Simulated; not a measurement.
## Two states of YTiGe

```
Ge Ti Y
1.0
     8.19241    0.00000    0.00000
     1.11049   -3.95878    0.00000
     0.00000    0.00000   15.33298
Ge Ti Y
2 2 2
Direct
  0.76916 0.12251 0.04739
  0.38905 0.80185 0.23962
  0.05610 0.93246 0.14509
  0.99036 0.51994 0.01404
  0.38403 0.32846 0.10187
  0.76699 0.60641 0.19689
```

Single point with r2SCAN. Cutoff 500 eV, PAW datasets, 3×5×1 (shifted by 0, 0.5, 0 steps) k mesh, gaussian filling (width 0.0225 eV).

State A: Ti3 up, Ti4 up (collinear spin). State B: Ti3 up, Ti4 down (collinear spin).

Compare the two self-consistent states.

They are level within 1 meV an atom.

```json
{"state": "A", "free energy (meV/atom)": "0.0", "largest moment in a small sphere (μB)": "1.07", "net moment (μB/cell)": "2.80", "gap on mesh (eV)": "metal", "pressure (GPa)": "-2.2", "largest force (eV/Å)": "1.18"}
{"state": "B", "free energy (meV/atom)": "0.8", "largest moment in a small sphere (μB)": "1.44", "net moment (μB/cell)": "0.80", "gap on mesh (eV)": "metal", "pressure (GPa)": "-2.0", "largest force (eV/Å)": "1.05"}
```

Origin: a slab in vacuum, so it need not be a known compound. Caveats: the exchange-correlation potential is rough where the density is thin; the k mesh is coarse if the cell is a metal; stress is the mean over slab and vacuum.

Of two timed runs behind this (inputs of 6 atoms), the shorter needed 4.4 min of wall time and the longer 4.8 min, on one thread (processor not recorded). The program was a development build.
